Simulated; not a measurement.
# CoTe2: the cost of one run

Program: an electronic-structure code. Level of theory: DFT PBE, scalar-relativistic, plane waves, PAW. These are calculated values, not measurements.

## Step 1: The system as given

It takes space group P-3m1 (No. 164, trigonal). The conventional cell has a = 3.757 Å, b = 3.757 Å, c = 5.628 Å, α = 90.00°, β = 90.00°, γ = 120.00°. Co (site symmetry -3m) is surrounded by 6 Te at 2.54 Å. Te (site symmetry 3m) has 3 Co at 2.54 Å as nearest neighbours.

Coordinates:

```xyz
3
Lattice="3.7574 0.0000 0.0000 -1.8787 3.2540 0.0000 0.0000 0.0000 5.6278" Properties=species:S:1:pos:R:3 pbc="T T T"
Co    0.0000    0.0000    0.0000
Te    1.8787    1.0847    4.3031
Te    0.0000    2.1693    1.3247
```

The structure comes from the Materials Project (structure only).

(A quick probe on a coarse mesh, which set the mesh and smearing, is not shown.)

## Step 3: Relaxing cell and atoms

File input.yaml:

```yaml
crystal:
  lattice:
    - [3.7573615681, 0.0, 0.0]
    - [-1.878680784, 3.2539705691, 0.0]
    - [0.0, 0.0, 5.627757179]
  atoms:
    - { symbol: Co, position: [0.0, 0.0, 0.0] }
    - { symbol: Te, position: [0.66666667, 0.33333333, 0.76462043] }
    - { symbol: Te, position: [0.33333333, 0.66666667, 0.23537957] }
basis:
  ecutwfc: 420
kpoints:
  mp_grid: { grid: [15, 15, 8] }
hamiltonian:
  xc: pbe
scf:
  occupations: { method: gaussian, width: 0.1 }
output:
  forces: true
  stress: true
  eigenvalues: true
relax:
  adjacent_minimum: "off"
  f_tol: 0.005
  max_steps: 80
  cell: { stress_tol: 0.05 }
```

What time and memory should one allow on 1 thread of an x86-64 CPU, shared host?

About 75 s, with a peak of 0.64 GiB.
